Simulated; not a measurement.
An input:

```yaml
crystal:
  lattice:
    - [-1.4137685611, 1.4137685611, 1.4137685611]
    - [1.4137685611, -1.4137685611, 1.4137685611]
    - [1.4137685611, 1.4137685611, -1.4137685611]
  atoms:
    - { symbol: Ni, position: [0.0, 0.0, 0.0], spin: 0.355 }
hamiltonian:
  xc: lda
  pseudopotentials:
    kind: paw
    paw:
      Ni: "pseudopotentials/Ni.paw"
basis:
  ecutwfc: 420
  fft_grid_basis: typed
kpoints:
  mp_grid: { grid: [18, 18, 18], shift: [0, 0, 0] }
magnetization:
  spin_polarized: true
scf:
  occupations: { method: fermi_dirac, width: 0.05 }
  lower_state_search: "off"
output:
  stress: true
```

Terminal output

```
Warning: the record states the generating functional pbe (its physics header spells it `PBE`), which answers neither for hamiltonian.xc's functional nor for the lda family's — results may be inconsistent (PPs are generated against a specific XC)
Engine: dft, x86_64-unknown-linux-gnu
Pseudopotentials: kind: paw
Pseudopotential: Ni, paw, valence charge 18, recommended cutoff 420 eV (normal) 
Functional definition: SPW92
  exchange = slater_x
  correlation = pw_c
Crystal: 1 atoms, lattice volume = 11.303 Å³
Basis set: ecut = 420 eV, 225 PW (Γ)
Bands: 14, of which v1, the nominal top of the filled ones, is band 9 counted from 1 (8 counted from 0)
Symmetry: 48 space group operations
Space group: Im-3m (ITA 229), of the structure as read, at distance tolerance 2.2e-5 Å
Magnetic group: BNS 229.140 (UNI 1642), of the structure as read, at distance tolerance 2.2e-5 Å
k-points: 195 of 5832
Non-local potential: Ni, projectors of the file, l = 0: 3, l = 1: 2, l = 2: 3, l = 3: 1
PAW form: soft (Blöchl's): semilocal exchange-correlation on the pseudo side does not see the compensation charge
PAW frozen core: Ni, regenerated for the run's functional, and the local potential with it (the file was generated under x = pbe(κ = 0.804, μ = 0.2195149727645171), c = pbe(β = 0.06672455060314922))
PAW one-centre angular grid: Ni, 590 points (default); XC on 64 Gauss nodes
Initial density: superposition of atomic densities (chi_scale 0.1, normalization cell)
Starting moments: Σ|m| = 0.355 μB on 1 of 1 site
Initial wavefunctions: pseudopotential atomic-orbital guess
Functional: x = slater, c = lda
iter 1 solved again at ethr=2.61e-4 eV; its pass at ethr=3.10e-3 eV (dr2=4.70e-2 eV) is discarded
SCF iter   1: F=—  HF=-5773.183142 eV  |F-HF|=—  |Δ(HF+E_count)|=         —  Δρ=1.83e-2 (↑1.83e-2 ↓1.65e-2)  dr2=4.55e-2  dr2_m=3.43e-3  M=0.323 μB ∫|m|=0.332 μB  β_m=0.30  ethr=2.61e-4  ⟨swp⟩=1.0  Hψ=36885  notcnv=0
SCF iter   2: F=—  HF=-5773.181618 eV  |F-HF|=—  |Δ(HF+E_count)|=   1.52e-3  Δρ=1.12e-2 (↑7.13e-3 ↓1.12e-2)  dr2=2.44e-3  dr2_m=3.22e-3  M=0.332 μB ∫|m|=0.345 μB  β_m=1.00  ethr=2.53e-4  ⟨swp⟩=2.9  Hψ=8996  notcnv=0
SCF iter   3: F=—  HF=-5773.181438 eV  |F-HF|=—  |Δ(HF+E_count)|=   1.80e-4  Δρ=9.27e-3 (↑9.27e-3 ↓5.17e-3)  dr2=7.59e-3  dr2_m=1.14e-3  M=0.344 μB ∫|m|=0.366 μB  β_m=1.00  ethr=1.36e-5  ⟨swp⟩=2.2  Hψ=10599  notcnv=0
SCF iter   4: F=—  HF=-5773.181986 eV  |F-HF|=—  |Δ(HF+E_count)|=   5.49e-4  Δρ=4.87e-3 (↑4.87e-3 ↓2.40e-3)  dr2=4.11e-4  dr2_m=1.35e-3  M=0.365 μB ∫|m|=0.389 μB  β_m=1.00  ethr=1.36e-5  ⟨swp⟩=2.0  Hψ=9901  notcnv=0
SCF iter   5: F=—  HF=-5773.182211 eV  |F-HF|=—  |Δ(HF+E_count)|=   2.24e-4  Δρ=3.92e-3 (↑3.92e-3 ↓2.00e-3)  dr2=2.45e-4  dr2_m=8.95e-4  M=0.382 μB ∫|m|=0.407 μB  β_m=1.00  ethr=2.28e-6  ⟨swp⟩=1.0  Hψ=5532  notcnv=0
SCF iter   6: F=—  HF=-5773.182764 eV  |F-HF|=—  |Δ(HF+E_count)|=   5.53e-4  Δρ=3.03e-3 (↑2.42e-3 ↓3.03e-3)  dr2=3.26e-5  dr2_m=7.38e-4  M=0.398 μB ∫|m|=0.424 μB  β_m=1.00  ethr=1.36e-6  ⟨swp⟩=1.7  Hψ=6483  notcnv=0
SCF iter   7: F=—  HF=-5773.183311 eV  |F-HF|=—  |Δ(HF+E_count)|=   5.47e-4  Δρ=2.98e-3 (↑2.98e-3 ↓2.97e-3)  dr2=1.78e-6  dr2_m=9.12e-4  M=0.415 μB ∫|m|=0.443 μB  β_m=1.00  ethr=1.81e-7  ⟨swp⟩=2.0  Hψ=7184  notcnv=0
SCF iter   8: F=—  HF=-5773.183757 eV  |F-HF|=—  |Δ(HF+E_count)|=   4.46e-4  Δρ=2.89e-3 (↑2.79e-3 ↓2.89e-3)  dr2=1.96e-6  dr2_m=8.32e-4  M=0.432 μB ∫|m|=0.460 μB  β_m=1.00  ethr=9.86e-9  ⟨swp⟩=2.0  Hψ=9124  notcnv=0
SCF iter   9: F=—  HF=-5773.184262 eV  |F-HF|=—  |Δ(HF+E_count)|=   5.05e-4  Δρ=2.85e-3 (↑2.74e-3 ↓2.85e-3)  dr2=3.54e-6  dr2_m=8.04e-4  M=0.448 μB ∫|m|=0.478 μB  β_m=1.00  ethr=9.86e-9  ⟨swp⟩=2.0  Hψ=9106  notcnv=0
SCF iter  10: F=—  HF=-5773.184779 eV  |F-HF|=—  |Δ(HF+E_count)|=   5.17e-4  Δρ=2.77e-3 (↑2.76e-3 ↓2.77e-3)  dr2=1.14e-5  dr2_m=7.69e-4  M=0.464 μB ∫|m|=0.495 μB  β_m=1.00  ethr=9.86e-9  ⟨swp⟩=2.0  Hψ=9053  notcnv=0
SCF iter  11: F=—  HF=-5773.185286 eV  |F-HF|=—  |Δ(HF+E_count)|=   5.07e-4  Δρ=2.62e-3 (↑2.62e-3 ↓2.56e-3)  dr2=1.34e-5  dr2_m=6.65e-4  M=0.478 μB ∫|m|=0.511 μB  β_m=1.00  ethr=9.86e-9  ⟨swp⟩=2.0  Hψ=8923  notcnv=0
SCF iter  12: F=—  HF=-5773.185848 eV  |F-HF|=—  |Δ(HF+E_count)|=   5.63e-4  Δρ=2.68e-3 (↑2.68e-3 ↓2.60e-3)  dr2=5.04e-5  dr2_m=6.11e-4  M=0.492 μB ∫|m|=0.526 μB  β_m=1.00  ethr=9.86e-9  ⟨swp⟩=2.0  Hψ=8993  notcnv=0
SCF iter  13: F=—  HF=-5773.186315 eV  |F-HF|=—  |Δ(HF+E_count)|=   4.67e-4  Δρ=2.19e-3 (↑2.19e-3 ↓2.11e-3)  dr2=2.22e-5  dr2_m=4.31e-4  M=0.504 μB ∫|m|=0.539 μB  β_m=1.00  ethr=9.86e-9  ⟨swp⟩=2.0  Hψ=9108  notcnv=0
SCF iter  14: F=—  HF=-5773.186871 eV  |F-HF|=—  |Δ(HF+E_count)|=   5.55e-4  Δρ=2.16e-3 (↑2.16e-3 ↓2.14e-3)  dr2=5.01e-5  dr2_m=3.73e-4  M=0.514 μB ∫|m|=0.551 μB  β_m=1.00  ethr=9.86e-9  ⟨swp⟩=2.0  Hψ=9127  notcnv=0
SCF iter  15: F=—  HF=-5773.187322 eV  |F-HF|=—  |Δ(HF+E_count)|=   4.51e-4  Δρ=1.87e-3 (↑1.87e-3 ↓1.85e-3)  dr2=4.52e-5  dr2_m=2.63e-4  M=0.522 μB ∫|m|=0.561 μB  β_m=0.30  ethr=9.86e-9  ⟨swp⟩=2.0  Hψ=9113  notcnv=0
Mixer restart at iter 15: flushing history
spin-set hold released at iteration 15 (site moments' squared step at or under half its running peak, from the soft ceiling on): the magnetisation degrees of freedom join the quasi-Newton model from the next iteration; the mixer history was flushed
SCF iter  16: F=—  HF=-5773.188073 eV  |F-HF|=—  |Δ(HF+E_count)|=   7.51e-4  Δρ=2.40e-3 (↑2.40e-3 ↓2.38e-3)  dr2=2.30e-5  dr2_m=5.43e-4  M=0.529 μB ∫|m|=0.568 μB  β_m=0.44  ethr=9.86e-9  ⟨swp⟩=2.0  Hψ=9112  notcnv=0
SCF iter  17: F=—  HF=-5773.189085 eV  |F-HF|=—  |Δ(HF+E_count)|=   1.01e-3  Δρ=2.54e-3 (↑2.51e-3 ↓2.54e-3)  dr2=2.01e-6  dr2_m=6.59e-4  M=0.546 μB ∫|m|=0.589 μB  β_m=0.63  ethr=9.86e-9  ⟨swp⟩=3.4  Hψ=11467  notcnv=0
SCF iter  18: F=—  HF=-5773.189321 eV  |F-HF|=—  |Δ(HF+E_count)|=   2.36e-4  Δρ=3.28e-4 (↑3.28e-4 ↓1.68e-4)  dr2=4.54e-6  dr2_m=3.46e-6  M=0.559 μB ∫|m|=0.607 μB  β_m=0.65  ethr=9.86e-9  ⟨swp⟩=2.5  Hψ=9804  notcnv=0
SCF iter  19: F=—  HF=-5773.189352 eV  |F-HF|=—  |Δ(HF+E_count)|=   3.09e-5  Δρ=4.97e-4 (↑4.97e-4 ↓1.97e-4)  dr2=2.82e-5  dr2_m=2.94e-6  M=0.563 μB ∫|m|=0.613 μB  β_m=0.43  ethr=9.86e-9  ⟨swp⟩=2.0  Hψ=9160  notcnv=0
SCF iter  20: F=—  HF=-5773.189346 eV  |F-HF|=—  |Δ(HF+E_count)|=   5.40e-6  Δρ=1.66e-4 (↑1.66e-4 ↓9.56e-5)  dr2=3.75e-7  dr2_m=1.75e-6  M=0.563 μB ∫|m|=0.612 μB  β_m=0.72  ethr=9.86e-9  ⟨swp⟩=2.0  Hψ=9089  notcnv=0
SCF iter  21: F=—  HF=-5773.189347 eV  |F-HF|=—  |Δ(HF+E_count)|=   3.32e-7  Δρ=6.90e-5 (↑6.44e-5 ↓6.90e-5)  dr2=3.59e-9  dr2_m=4.56e-7  M=0.562 μB ∫|m|=0.611 μB  β_m=0.80  ethr=5.56e-10  ⟨swp⟩=2.8  Hψ=18478  notcnv=0
iter 22 did not close the SCF: its close was put off for a magnetic moment that had not settled (scf_convergence_deferred on its scf_iter line)
SCF iter  22: F=-5773.189347 eV  HF=-5773.189347 eV  |F-HF|=6.08e-9  |Δ(HF+E_count)|=   8.74e-8  Δρ=2.52e-5 (↑2.52e-5 ↓2.33e-5)  dr2=3.99e-10  dr2_m=6.06e-8  M=0.562 μB ∫|m|=0.611 μB  β_m=0.90  ethr=1.99e-11  ⟨swp⟩=3.2  Hψ=14285  notcnv=0
SCF iter  23: F=-5773.189347 eV  HF=-5773.189347 eV  |F-HF|=6.55e-11  |Δ(HF+E_count)|=   1.24e-8  Δρ=3.04e-6 (↑2.50e-6 ↓3.04e-6)  dr2=1.93e-11  dr2_m=7.87e-10  M=0.562 μB ∫|m|=0.612 μB  ethr=2.22e-12  ⟨swp⟩=1.4  Hψ=16175  notcnv=0
SCF 1 converged in 23 iterations: F = -5773.189347 eV  dr2 = 1.93e-11
SCF converged after 23 iterations
Magnetization: 0.5623 μB (9.2811 up, 8.7189 down)
Absolute magnetization: 0.6120 μB (∫|ρ↑−ρ↓|, with the PAW one-centre terms)
Spin contamination: 0.0037 ħ² per cell (⟨S²⟩ above its minimum at these occupations)
Per-site moments (μB) at R_I (Å): [(0.5853917541154297, 1.0100965784121072)]
Free energy (F): -5773.189347 eV
Harris-Foulkes:  -5773.189347 eV  (|F-HF|=6.55e-11)
Internal energy: -5773.173117 eV  (E = F + TS)
E sigma→0 (E₀):  -5773.181232 eV
Entropy (-TS):   -0.016229 eV (-16.229 meV/atom)
Fermi energy:    16.734141 eV
--- Per-component energies (eV) ---
  E_band       = -300.959385
  E_kinetic    = 282.346711
  E_local      = -3503.316417  (includes V_loc(G=0)·N_el)
  E_nonlocal   = 639.577182
  E_hartree    = 1458.001003
  E_xc         = -84.048111
  E_vxc        = -108.791498  (∫ρ·V_xc dr)
  E_paw        = -1563.769045  (= ΣΔE_a)
  E_vpaw       = -526.778167  (= ΣTr[D̂ρ^β])
  E_aug_tail   = 0.000494  (compensation charges beyond the density's cutoff)
  E_ewald      = -3002.399054
  E_core_change = 0.434120  (= ΣΔE_core)
  E_smearing   = -0.016229  (= −TS)
  E_closure    = 0.000000  (closes the sum)
  Σ components = -5773.189347   (vs F -5773.189347, Δ=0.00e0)
--- Stress (GPa, compression-positive) ---
      -20.986137       0.000000       0.000000
       -0.000000     -20.986137      -0.000000
       -0.000000      -0.000000     -20.986137
  P = ⅓ Tr σ = -20.9861 GPa (-209.861 kbar)
```

Run time: the run behind this took 2.1 s of wall time on 2 threads of AMD EPYC 9R45 (Zen 5). The host was shared, and the program was a development build.
